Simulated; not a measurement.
# GaP (F-43m) under biaxial strain in the (111) plane

Aim: how do the optical modes of GaP (F-43m) shift and split under this strain?

Method: DFT LDA, scalar-relativistic, plane waves, PAW; PAW set soft_1.

## (1) Set-up

Symmetry: F-43m, No. 216, cubic system. The conventional cell has a = 5.451 Å, b = 5.451 Å, c = 5.451 Å, α = 90.00°, β = 90.00°, γ = 90.00°. P has 4 Ga at 2.36 Å nearest. Nearest to Ga lie 4 P at 2.36 Å. Farther neighbours are not listed.

## (2) Bringing the structure to rest

Harmonic phonons are second derivatives at a point where the forces vanish, and they are wanted at zero stress, so atoms and cell are relaxed first.

input.yaml reads:

```yaml
crystal:
  lattice:
    - [0.0, 2.72525, 2.72525]
    - [2.72525, 0.0, 2.72525]
    - [2.72525, 2.72525, 0.0]
  atoms:
    - { symbol: P, position: [0.75, 0.75, 0.75] }
    - { symbol: Ga, position: [0.0, 0.0, 0.0] }
kpoints:
  mp_grid: { grid: [8, 8, 8] }
hamiltonian:
  xc: lda
  pseudopotentials: { kind: paw, paw: { folder: soft_1 }, xc_functional: pbe }
scf:
  occupations: { method: gaussian, width: 0.02 }
output:
  forces: true
  stress: true
  eigenvalues: true
relax:
  adjacent_minimum: "off"
  f_tol: 0.005
  max_steps: 80
  cell: { stress_tol: 0.05 }
```

Command:

```console
dft run input.yaml --threads 4 --pin off --max-ram 10240MiB --backend cpu --events-out ev --progress --plain --runs-dir out
```

Numbers of over 12 decimals in the logs are rounded to 6 here.

Log:

```text
Engine: dft, x86_64-unknown-linux-gnu
Pseudopotentials: kind: paw
Pseudopotential: P, paw, valence charge 5, recommended cutoff 420 eV (normal), soft_1/P.paw
Pseudopotential: Ga, paw, valence charge 13, recommended cutoff 420 eV (normal), soft_1/Ga.paw
Functional definition: SPW92
  exchange = slater_x
  correlation = pw_c
Crystal: 2 atoms, lattice volume = 40.481 Å³
Basis set: ecut = 420 eV, 749 PW (Γ)
Bands: 13, of which v1, the nominal top of the filled ones, is band 9 counted from 1 (8 counted from 0)
Symmetry: 24 space group operations
Space group: F-43m (ITA 216), of the structure as read, at distance tolerance 3.4e-5 Å
k-points: 29 of 512 (time reversal used)
Non-local potential: P, projectors of the file, l = 0: 2, l = 1: 2, l = 2: 1
Non-local potential: Ga, projectors of the file, l = 0: 2, l = 1: 2, l = 2: 3, l = 3: 1
PAW form: soft (Blöchl's): semilocal exchange-correlation on the pseudo side does not see the compensation charge
PAW frozen core: P, regenerated for the run's functional, and the local potential with it (the file was generated under x = pbe(κ = 0.804, μ = 0.219515), c = pbe(β = 0.066725))
PAW frozen core: Ga, regenerated for the run's functional, and the local potential with it (the file was generated under x = pbe(κ = 0.804, μ = 0.219515), c = pbe(β = 0.066725))
PAW one-centre angular grid: P, 110 points (default); XC on 64 Gauss nodes
PAW one-centre angular grid: Ga, 590 points (default); XC on 64 Gauss nodes
Initial density: superposition of atomic densities (chi_scale 0.1, normalization cell, long waves kept (reshape's long-wave potential 0.00 eV rms))
Initial wavefunctions: pseudopotential atomic-orbital guess
Functional: x = slater, c = lda
SCF iter   1: F=—  HF=-4433.942965 eV  |F-HF|=—  |Δ(HF+E_count)|=         —  Δρ=4.35e-2  dr2=6.37e-1  ethr=3.10e-3  ⟨swp⟩=6.3  Hψ=2616  notcnv=0
preconditioner: auto → none  [insulator: Δε(μ)=1.791 eV  Ē_g=15.372 eV  σ=0.020 eV  W_gap=1.00  n_scr=14 (ndim 8)  ℏωp=24.8 eV  f_vac=0.000  D(μ)=0.00/eV (n_scr^D=0)  ε∞_Penn≈3.6]
SCF iter   2: F=—  HF=-4433.776778 eV  |F-HF|=—  |Δ(HF+E_count)|=   1.66e-1  Δρ=1.99e-2  dr2=9.03e-2  ethr=3.10e-3  ⟨swp⟩=2.1  Hψ=747  notcnv=0
SCF iter   3: F=—  HF=-4433.763042 eV  |F-HF|=—  |Δ(HF+E_count)|=   1.37e-2  Δρ=5.15e-3  dr2=1.12e-2  ethr=5.02e-4  ⟨swp⟩=3.1  Hψ=754  notcnv=0
SCF iter   4: F=—  HF=-4433.758812 eV  |F-HF|=—  |Δ(HF+E_count)|=   4.23e-3  Δρ=2.18e-3  dr2=6.88e-4  ethr=6.22e-5  ⟨swp⟩=3.0  Hψ=846  notcnv=0
SCF iter   5: F=—  HF=-4433.758506 eV  |F-HF|=—  |Δ(HF+E_count)|=   3.06e-4  Δρ=5.05e-4  dr2=4.02e-5  ethr=3.82e-6  ⟨swp⟩=2.0  Hψ=720  notcnv=0
SCF iter   6: F=—  HF=-4433.758506 eV  |F-HF|=—  |Δ(HF+E_count)|=   1.01e-7  Δρ=2.83e-5  dr2=1.86e-7  ethr=2.23e-7  ⟨swp⟩=2.4  Hψ=485  notcnv=0
SCF iter   7: F=-4433.758506 eV  HF=-4433.758506 eV  |F-HF|=1.69e-9  |Δ(HF+E_count)|=   8.63e-8  Δρ=5.83e-6  dr2=6.74e-9  ethr=5.56e-10  ⟨swp⟩=6.4  Hψ=1980  notcnv=0
SCF 1 converged in 7 iterations: F = -4433.758506 eV  dr2 = 6.74e-9
  greatest PAW one-centre occupation: 0.994 electrons in one spin orbital (limit 2), on the Ga atom at site 1 (counted from 0), in its partial waves of l = 2
relax step   1: F+E_penalty+E_count = -4433.75850600 eV  Δ(F+E_penalty+E_count) = +0.000e0 eV  max|allowed force component| = 1.191e-16 eV/Å  Δτ_max = 0.0000 Å  P = -2.743 GPa  Ω = 40.481 Å³  (7 SCF iters, dr2 threshold 1.00e-7 eV, accepted)
Crystal: 2 atoms, lattice volume = 39.562 Å³
Initial density: handed on by an earlier stage of this run
Initial wavefunctions: those handed on with the density
iter 1 solved again at ethr=4.46e-6 eV; its pass at ethr=3.10e-3 eV (dr2=8.02e-4 eV) is discarded
SCF iter   1: F=—  HF=-4433.769372 eV  |F-HF|=—  |Δ(HF+E_count)|=         —  Δρ=1.26e-3  dr2=8.98e-4  ethr=4.46e-6  ⟨swp⟩=2.0  Hψ=2861  notcnv=0
preconditioner: auto → none  [insulator: Δε(μ)=1.470 eV  Ē_g=15.589 eV  σ=0.020 eV  W_gap=1.00  n_scr=14 (ndim 8)  ℏωp=25.0 eV  f_vac=0.002  D(μ)=0.00/eV (n_scr^D=0)  ε∞_Penn≈3.6]
SCF iter   2: F=—  HF=-4433.769085 eV  |F-HF|=—  |Δ(HF+E_count)|=   2.87e-4  Δρ=4.55e-4  dr2=8.33e-5  ethr=4.46e-6  ⟨swp⟩=2.0  Hψ=480  notcnv=0
SCF iter   3: F=—  HF=-4433.769068 eV  |F-HF|=—  |Δ(HF+E_count)|=   1.65e-5  Δρ=1.31e-4  dr2=6.36e-6  ethr=4.63e-7  ⟨swp⟩=2.5  Hψ=499  notcnv=0
SCF iter   4: F=—  HF=-4433.769067 eV  |F-HF|=—  |Δ(HF+E_count)|=   9.72e-7  Δρ=4.70e-5  dr2=4.50e-7  ethr=3.53e-8  ⟨swp⟩=2.0  Hψ=638  notcnv=0
SCF iter   5: F=-4433.769067 eV  HF=-4433.769067 eV  |F-HF|=1.07e-8  |Δ(HF+E_count)|=   1.73e-7  Δρ=1.41e-5  dr2=4.71e-8  ethr=1.11e-9  ⟨swp⟩=6.6  Hψ=1983  notcnv=0
SCF 2 converged in 5 iterations: F = -4433.769067 eV  dr2 = 4.71e-8
relax step   2: F+E_penalty+E_count = -4433.76906728 eV  Δ(F+E_penalty+E_count) = -1.056e-2 eV  max|allowed force component| = 2.371e-17 eV/Å  Δτ_max = 0.0000 Å  P = -0.860 GPa  Ω = 39.562 Å³  energy of the carried Pulay correction = +1.152e-4 eV  (5 SCF iters, dr2 threshold 2.00e-7 eV, accepted)
Crystal: 2 atoms, lattice volume = 39.156 Å³
iter 1 solved again at ethr=9.43e-7 eV; its pass at ethr=3.10e-3 eV (dr2=1.70e-4 eV) is discarded
SCF iter   1: F=—  HF=-4433.770216 eV  |F-HF|=—  |Δ(HF+E_count)|=         —  Δρ=5.77e-4  dr2=1.87e-4  ethr=9.43e-7  ⟨swp⟩=2.7  Hψ=2766  notcnv=0
preconditioner: auto → none  [insulator: Δε(μ)=1.438 eV  Ē_g=15.633 eV  σ=0.020 eV  W_gap=1.00  n_scr=14 (ndim 8)  ℏωp=25.2 eV  f_vac=0.002  D(μ)=0.00/eV (n_scr^D=0)  ε∞_Penn≈3.6]
SCF iter   2: F=—  HF=-4433.770157 eV  |F-HF|=—  |Δ(HF+E_count)|=   5.89e-5  Δρ=2.10e-4  dr2=1.74e-5  ethr=9.43e-7  ⟨swp⟩=2.0  Hψ=479  notcnv=0
SCF iter   3: F=—  HF=-4433.770154 eV  |F-HF|=—  |Δ(HF+E_count)|=   3.48e-6  Δρ=6.36e-5  dr2=1.51e-6  ethr=9.69e-8  ⟨swp⟩=2.2  Hψ=495  notcnv=0
SCF iter   4: F=-4433.770154 eV  HF=-4433.770154 eV  |F-HF|=1.87e-7  |Δ(HF+E_count)|=   2.53e-7  Δρ=2.49e-5  dr2=1.21e-7  ethr=1.11e-9  ⟨swp⟩=7.6  Hψ=2166  notcnv=0
SCF 3 converged in 4 iterations: F = -4433.770154 eV  dr2 = 1.21e-7
relax step   3: F+E_penalty+E_count = -4433.77015352 eV  Δ(F+E_penalty+E_count) = -1.086e-3 eV  max|allowed force component| = 1.908e-17 eV/Å  Δτ_max = 0.0000 Å  P = +0.052 GPa  Ω = 39.156 Å³  energy of the carried Pulay correction = +1.669e-4 eV  (4 SCF iters, dr2 threshold 2.00e-7 eV, accepted)
[...]
relax step   4: F+E_penalty+E_count = -4433.77015442 eV  Δ(F+E_penalty+E_count) = -8.994e-7 eV  max|allowed force component| = 4.742e-17 eV/Å  Δτ_max = 0.0000 Å  P = +0.000 GPa  Ω = 39.178 Å³  energy of the carried Pulay correction = +1.640e-4 eV  (4 SCF iters, dr2 threshold 6.84e-9 eV, accepted)
Initial wavefunctions: pseudopotential atomic-orbital guess (no wavefunctions were taken with the density)
iter 1 solved again at ethr=1.52e-6 eV; its pass at ethr=3.10e-3 eV (dr2=2.74e-4 eV) is discarded
SCF iter   1: F=—  HF=-4433.769988 eV  |F-HF|=—  |Δ(HF+E_count)|=         —  Δρ=3.15e-5  dr2=1.18e-7  ethr=1.52e-6  ⟨swp⟩=2.7  Hψ=3592  notcnv=0
eigensolver tolerance schedule: the retry pair's looser diagonalisation over-reported the residual by 2323.50 of it (diagonalisation noise at an unbounded share of the residual, at the tolerance the schedule requests for it); recorded, not acted on — ethr = c·dr2/N_el stays at c = 1.0e-1
SCF iter   2: F=—  HF=-4433.769989 eV  |F-HF|=—  |Δ(HF+E_count)|=   1.11e-6  Δρ=2.52e-5  dr2=1.04e-7  ethr=6.55e-10  ⟨swp⟩=3.6  Hψ=811  notcnv=0
SCF iter   3: F=—  HF=-4433.769989 eV  |F-HF|=—  |Δ(HF+E_count)|=   1.38e-8  Δρ=6.19e-6  dr2=1.95e-8  ethr=5.78e-10  ⟨swp⟩=2.0  Hψ=636  notcnv=0
SCF iter   4: F=—  HF=-4433.769989 eV  |F-HF|=—  |Δ(HF+E_count)|=   1.97e-8  Δρ=8.57e-7  dr2=1.01e-10  ethr=1.08e-10  ⟨swp⟩=2.0  Hψ=636  notcnv=0
SCF iter   5: F=-4433.769989 eV  HF=-4433.769989 eV  |F-HF|=9.09e-13  |Δ(HF+E_count)|=  5.46e-12  Δρ=1.79e-7  dr2=5.11e-12  ethr=1.00e-12  ⟨swp⟩=7.7  Hψ=2070  notcnv=0
SCF 5 converged in 5 iterations: F = -4433.769989 eV  dr2 = 5.11e-12
relax step   5: F+E_penalty+E_count = -4433.76998868 eV  Δ(F+E_penalty+E_count) = +1.657e-4 eV  max|allowed force component| = 2.891e-17 eV/Å  Δτ_max = 0.0000 Å  P = -0.001 GPa  Ω = 39.178 Å³  stress off target by 1.13e-3 GPa  SCF on the basis re-selected at this cell (its energy is not comparable with the rows above)  (5 SCF iters)
basis re-selected at this cell: Δ(F+E_penalty+E_count) = +1.657e-4 eV, ΔP = -0.002 GPa vs the last step (what re-selecting the basis moved, of the pressure what is left beyond the Pulay correction that the steps carried, after the strain that the cell walked since its last selection, with what the two solves' SCF thresholds leave and, on support functions, any second-order correction that the steps lacked; it is no m [...]
SCF converged after 5 iterations
Free energy (F): -4433.769989 eV
Harris-Foulkes:  -4433.769989 eV  (|F-HF|=9.09e-13)
Internal energy: -4433.769989 eV  (E = F + TS)
E sigma→0 (E₀):  -4433.769989 eV
Fermi energy:    7.961660 eV
--- Per-component energies (eV) ---
  E_band       = -58.601964
  E_kinetic    = 182.113094
  E_local      = -1658.795372  (includes V_loc(G=0)·N_el)
  E_nonlocal   = -57.270870
  E_hartree    = 1006.425476
  E_xc         = -135.942082
  E_vxc        = -118.581420  (∫ρ·V_xc dr)
  E_paw        = -2445.114668  (= ΣΔE_a)
  E_vpaw       = -418.918162  (= ΣTr[D̂ρ^β])
  E_aug_tail   = -0.000182  (compensation charges beyond the density's cutoff)
  E_ewald      = -1327.031218
  E_core_change = 1.845833  (= ΣΔE_core)
  E_smearing   = -0.000000  (= −TS)
  E_closure    = -0.000000  (closes the sum)
  Σ components = -4433.769989   (vs F -4433.769989, Δ=0.00e0)
--- Forces (eV/Å), atoms counted from 1 ---
  atom   1  P      0.00000000    -0.00000000    -0.00000000
  atom   2  Ga    -0.00000000    -0.00000000    -0.00000000
  max |Σ_I F_I| component: 9.71e-17 eV/Å
--- Stress (GPa, compression-positive) ---
       -0.001128       0.000000       0.000000
        0.000000      -0.001128      -0.000000
        0.000000       0.000000      -0.001128
  P = ⅓ Tr σ = -0.0011 GPa (-0.011 kbar)
--- Band table (eV; the first three rows and the last of 29) ---
  k-point 0: bands = [... 5 lower, -5.5218, 7.2465, 7.2465, 7.2465, 9.1264, 11.0243, 11.0243, 11.0243]
  k-point 1: bands = [... 5 lower, -5.3106, 5.5643, 7.0000, 7.0000, 9.7031, 11.3918, 11.3918, 11.6614]
  k-point 2: bands = [... 5 lower, -4.7103, 3.2370, 6.5427, 6.5427, 9.3482, 11.9111, 11.9111, 13.5939]
  k-point 28: bands = [... 5 lower, -2.2607, 0.4620, 3.4688, 3.6118, 11.8454, 12.1517, 13.2438, 13.3036]
--- Relaxed structure (4 steps of the walk, 4 accepted, 1 SCFs on fresh bases) ---
  F+E_penalty+E_count = -4433.76998868 eV   max|allowed force component| = 2.891e-17 eV/Å   (the final SCF, on the basis selected at the relaxed cell)
  cell:  # Å, volume = 39.1785 Å³
    - [0, 2.695706, 2.695706]
    - [2.695706, 0, 2.695706]
    - [2.695706, 2.695706, 0]
  atoms:
    - { symbol: P, position: [0.75, 0.75, 0.75] }
    - { symbol: Ga, position: [0, 0, 0] }
```

The job ended after 2.4 s (4 threads of Intel Xeon 6975P-C (Granite Rapids), shared host; peak memory 0.39 GiB; 8.1 s of CPU time).

The steps of the relaxation:

```tsv
step	energy less that of the first step (eV)	largest force component (eV/Å)	pressure (GPa)	volume (Å³)
1	0.0000	0.0000	-2.74	40.48
2	-0.0106	0.0000	-0.86	39.56
3	-0.0116	0.0000	0.05	39.16
4	-0.0116	0.0000	0.00	39.18
5*	-0.0115	0.0000	0.00	39.18
```

Relaxation steps marked * repeat the geometry before them on a plane-wave basis chosen anew for their cell, so energy and pressure can jump there.

Forces are held to the 24 operations that the run works with; a distortion that breaks them can't arise in this run.

```tsv
conventional cell, symmetrised	before	after	change
a (Å)	5.451	5.391	-1.1 %
b (Å)	5.451	5.391	-1.1 %
c (Å)	5.451	5.391	-1.1 %
volume (Å³/atom)	20.24	19.59	-3.2 %
```

Final coordinates:

```cif
data_structure
_symmetry_space_group_name_H-M 'P 1'
_symmetry_Int_Tables_number 1
_cell_length_a 3.8123
_cell_length_b 3.8123
_cell_length_c 3.8123
_cell_angle_alpha 60.000
_cell_angle_beta 60.000
_cell_angle_gamma 60.000
_cell_volume 39.18
loop_
_atom_site_label
_atom_site_type_symbol
_atom_site_fract_x
_atom_site_fract_y
_atom_site_fract_z
_atom_site_occupancy
P1 P 0.75000 0.75000 0.75000 1
Ga2 Ga 0.00000 0.00000 0.00000 1
```

Numbers from this step:

- pressure: -0.001128 GPa
- gap on the k-mesh: 1.430 eV
- volume per atom: 19.59 Å³

In this step the volume went from 20.24 to 19.59 Å³/atom.

## (3) Tight relaxation

A first tight relaxation and response on 8×8×8 k points, not shown, drew a warning on the mesh, so the tight relaxation is repeated on 12×12×12 points.

input.yaml, the sections that differ from step 2:

```yaml
crystal:
  lattice:
    - [0.0, 2.6957057116, 2.6957057116]
    - [2.6957057116, 0.0, 2.6957057116]
    - [2.6957057116, 2.6957057116, 0.0]
  atoms:
    - { symbol: P, position: [0.75, 0.75, 0.75] }
    - { symbol: Ga, position: [0.0, 0.0, 0.0] }
kpoints:
  mp_grid: { grid: [12, 12, 12] }
scf:
  occupations: { method: fixed }
relax:
  adjacent_minimum: "off"
  f_tol: 0.001
  max_steps: 60
  cell: { stress_tol: 0.01 }
# hamiltonian, output: as in step 2
```

Log:

```text
[...]
Crystal: 2 atoms, lattice volume = 39.178 Å³
Basis set: ecut = 420 eV, 749 PW (Γ)
Bands: 13, of which v1, the nominal top of the filled ones, is band 9 counted from 1 (8 counted from 0)
Symmetry: 24 space group operations
[...]
k-points: 72 of 1728 (time reversal used)
[...]
k-point 71: bands = [... 5 lower, -2.2624, 0.4614, 3.4679, 3.6110, 11.8446, 12.1506, 13.2433, 13.3031]
--- Relaxed structure (1 steps of the walk, 1 accepted, 1 SCFs on fresh bases) ---
[...]
cell:  # Å, volume = 39.1785 Å³
    - [0.0, 2.6957057116, 2.6957057116]
    - [2.6957057116, 0.0, 2.6957057116]
    - [2.6957057116, 2.6957057116, 0.0]
  atoms:
    - { symbol: P, position: [0.750000, 0.750000, 0.750000] }
    - { symbol: Ga, position: [0.0, 0.0, 0.0] }
[key lines of the parts left out:]
SCF converged after 6 iterations
Free energy (F): -4433.772763 eV
Fermi energy:    7.244813 eV
P = ⅓ Tr σ = 0.0023 GPa (0.023 kbar)
```

It took 1.4 s on 4 threads; peak memory 0.42 GiB.

Little changed from the start: no atom moved by 0.005 Å and no cell edge by 0.1 %.

This step gave:

- pressure: 0.002335 GPa
- gap on the k-mesh: 1.387 eV

The forces vanish by symmetry and the pressure is 0.002 GPa, within the tolerances set. The cell now holds 19.59 Å³/atom.

[end of part 1 of 3]

[Logs are printed without paths, hosts, clocks, repeated set-up lines and the standing remarks that a program may print on its own settings, such as how far it seeks lower states.]

[Hosts, paths, dates, database ids (printed as entryN), source tags and the programs' standing remarks are cut or masked in the printed files.]
